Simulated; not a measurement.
**NaVAsO5: Field gradients at the nuclei**

The cell is a computed structure from the Materials Project (it need not be an observed phase), its atoms then relaxed with PBE in this cell.

```cif
data_structure
_symmetry_space_group_name_H-M 'P 1'
_symmetry_Int_Tables_number 1
_cell_length_a 6.8070
_cell_length_b 8.8798
_cell_length_c 7.2144
_cell_angle_alpha 90.000
_cell_angle_beta 114.610
_cell_angle_gamma 90.000
_cell_volume 396.46
loop_
_atom_site_label
_atom_site_type_symbol
_atom_site_fract_x
_atom_site_fract_y
_atom_site_fract_z
_atom_site_occupancy
Na1 Na 0.24228 0.57925 0.23052 1
Na2 Na 0.75772 0.07925 0.26948 1
Na3 Na 0.75772 0.42075 0.76948 1
Na4 Na 0.24228 0.92075 0.73052 1
V5 V 0.74488 0.73933 0.52353 1
V6 V 0.25512 0.23933 0.97647 1
V7 V 0.25512 0.26067 0.47647 1
V8 V 0.74488 0.76067 0.02353 1
As9 As 0.24945 0.56485 0.74789 1
As10 As 0.75055 0.06485 0.75211 1
As11 As 0.75055 0.43515 0.25211 1
As12 As 0.24945 0.93515 0.24789 1
O13 O 0.43388 0.69220 0.90270 1
O14 O 0.56612 0.19220 0.59730 1
O15 O 0.56612 0.30780 0.09730 1
O16 O 0.43388 0.80780 0.40270 1
O17 O 0.63714 0.54331 0.38004 1
O18 O 0.36286 0.04331 0.11996 1
O19 O 0.36286 0.45669 0.61996 1
O20 O 0.63714 0.95669 0.88004 1
O21 O 0.75292 0.69007 0.74811 1
O22 O 0.24708 0.19007 0.75189 1
O23 O 0.24708 0.30993 0.25189 1
O24 O 0.75292 0.80993 0.24811 1
O25 O 0.84509 0.95566 0.60891 1
O26 O 0.15491 0.45566 0.89109 1
O27 O 0.15491 0.04434 0.39109 1
O28 O 0.84509 0.54434 0.10891 1
O29 O 0.05120 0.82161 0.07987 1
O30 O 0.94880 0.32161 0.42013 1
O31 O 0.94880 0.17839 0.92013 1
O32 O 0.05120 0.67839 0.57987 1
```

Atom numbers follow the list; atoms alike are taken as one site, whose name carries the number of the first.

Method: Kohn–Sham DFT, r2SCAN, plane waves and PAW, scalar-relativistic, collinear spin, 500 eV cutoff, Γ-centred 6×4×5 k-points, Fermi–Dirac smearing 0.05 eV. Start moments as typed (μB): 0 0 0 0 -1 1 1 -1 0 0 0 0 0 0 0 0 0 0 0 0 0 0 0 0 0 0 0 0 0 0 0 0 by atom.

Conventions: |V_zz| ≥ |V_yy| ≥ |V_xx|, η = (V_xx − V_yy)/V_zz, C_Q = eQV_zz/h. ν_Q = 3|C_Q|/[2I(2I − 1)].

²³Na: I = 3/2, Q = 104.0 mb; ⁵¹V: I = 7/2, Q = -52.00 mb; ⁷⁵As: I = 3/2, Q = 311.0 mb; ¹⁷O: I = 5/2, Q = -25.58 mb. Quadrupole moments are those of Pyykkö's year-2017 table.

```
site  atoms (order as listed)                                                          first shell  C_Q (MHz)     η  ν_Q (MHz)
  Na               1, 2, 3, 4                                                   7 O at 2.40–2.80 Å       2.83  0.30       1.41
   V               5, 6, 7, 8                                                   6 O at 1.66–2.11 Å      -2.61  0.27      0.186
  As            9, 10, 11, 12                                                   4 O at 1.71–1.72 Å      -11.0  0.32       5.49
 O13           13, 14, 15, 16  1 As at 1.71 Å, 1 V at 2.02 Å, angle 146°; also 2 Na at 2.45–3.30 Å      -8.79  0.18       1.32
 O17           17, 18, 19, 20  1 As at 1.72 Å, 1 V at 2.00 Å, angle 128°; also 2 Na at 2.46–2.80 Å      -8.39  0.24       1.26
 O21           21, 22, 23, 24                              2 V at 1.66–2.11 Å; also 1 Na at 2.40 Å      0.522  0.98      0.078
 O25           25, 26, 27, 28  1 As at 1.72 Å, 1 V at 2.05 Å, angle 123°; also 2 Na at 2.49–2.52 Å      -8.47  0.29       1.27
 O29           29, 30, 31, 32       1 As at 1.72 Å, 1 V at 2.02 Å, angle 138°; also 1 Na at 2.52 Å      -8.77  0.23       1.32
```

At O13, O17, O25 and O29 V_zz points along the shorter of its two bonds, to As (within 6°) in each case. At V V_zz points along its shortest bond, to O (within 12°).

At this cell the r2SCAN pressure is -7 GPa, so with r2SCAN the cell would shrink if it were relaxed. The entry's cell may itself be off. The largest force is 0.6 eV/Å, so the atoms aren't at the calculated equilibrium and relaxing them would move these values. The program didn't check the stability of this electronic state in full, so a lower one may lie near. The magnetic order is the one that the run reached from its start moments, not necessarily the measured one. Where η is near 1 the sign of V_zz means little.

Run time: the run behind this (32 atoms in its input) needed 8.6 min on 4 threads of Intel Xeon 6975P-C (Granite Rapids), with a peak memory of 6.3 GiB. Command: `dft run input.yaml --threads 4 --pin off --max-ram 8192MiB --backend cpu --events-out ev --progress --plain --runs-dir out`. The host was shared, so the time is rough. The program was a development build.
